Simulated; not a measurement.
## FeF3 in the ReO3-type structure

Level of theory: DFT, PBE, scalar-relativistic, collinear spin; plane waves to 420 eV with PAW datasets, 8×8×4 k-mesh, Gaussian smearing of 0.05 eV. The datasets are the program's generated set soft_2.

```
CELL_PARAMETERS angstrom
3.88992 0.00000 3.88992
0.00000 3.88992 3.88992
0.00000 0.00000 7.77985
ATOMIC_POSITIONS crystal
Fe 0.00000 0.00000 0.00000
F 0.50000 0.00000 0.75000
F 0.00000 0.00000 0.25000
F 0.00000 0.50000 0.75000
Fe 0.00000 0.00000 0.50000
F 0.50000 0.00000 0.25000
F 0.00000 0.00000 0.75000
F 0.00000 0.50000 0.25000
```

The start was a prototype's sites filled with these elements. The Crystallography Open Database lists the compound in space groups R-3c, Fd-3m, so this is a trial structure. The ideal cubic cell shuts out tilts of the octahedra, which such structures often take.

Magnetic state: antiferromagnetic, site spin moments Fe 3.82, -3.82 μB.

The cell above was scaled in volume, and the atoms were relaxed at each volume within its symmetry. Energies are counted from the cell above.

```
V (Å³/atom)  ΔE (meV/atom)  P from the stress (GPa)
     13.906          15.29                     6.38
     14.126           7.83                     4.44
     14.421           1.87                     2.10
     14.715           0.00                     0.00
     15.009           1.76                    -1.87
     15.304           6.74                    -3.55
     15.745          19.62                    -5.74
     16.187          38.09                    -7.58
```

Question: Do the energies and the pressures agree? Compare −ΔE/ΔV between neighbouring points (1 meV/Å³ = 0.1602 GPa) with the mean of their pressures.

Answer: 
```csv
interval (Å³/atom),−ΔE/ΔV (GPa),mean P (GPa)
13.91 to 14.13,5.4,5.4
14.13 to 14.42,3.2,3.3
14.42 to 14.72,1.0,1.0
14.72 to 15.01,-1.0,-0.9
15.01 to 15.30,-2.7,-2.7
15.30 to 15.75,-4.7,-4.6
15.75 to 16.19,-6.7,-6.7
```
They differ by 0.04 GPa at most.

Question: What do the two routes give for V0, B0 and B0′?

Answer: A third-order Birch–Murnaghan fit of the energies: V0 = 14.72 Å³/atom, B0 = 99 GPa, B0′ = 4.6. A polynomial of P in ln V, with B = −dP/d ln V at P = 0: V0 = 14.72 Å³/atom, B0 = 99 GPa, B0′ = 4.6.

The largest spin moment goes from 3.77 to 3.88 μB along the curve.

B0·V0 = 99.0 GPa × 14.72 Å³ = 9.10 eV/atom sets the scale: near the minimum ΔE ≈ ½ B0 V0 x², with x = V/V0 − 1, and a pressure of 1.0 GPa squeezes the volume by about 1 %. At the ends of the curve: x = −5.5 % predicts 13.8 meV/atom and the run gives 15.3; x = +10.0 % predicts 45.5 meV/atom and the run gives 38.1. The curve is steeper than the parabola on the compressed side and flatter on the expanded side: the bulk modulus rises with pressure.

The site moments grow with the volume, as the open shell mixes less with its neighbours.

The run wasn't fully tested for a lower electronic state. Site moments are of spin, integrated over atomic spheres.

Run times: 8 of the runs behind this (inputs of 8 atoms) needed 9.1 to 60 s of wall time each (median 10 s), on 2 threads of Arm Neoverse V2. Launch command: `dft run input.yaml --threads 2 --pin off --max-ram 2662MiB --backend cpu --events-out ev --progress --plain --runs-dir out`. The hosts were shared with other jobs. The program was a development build.
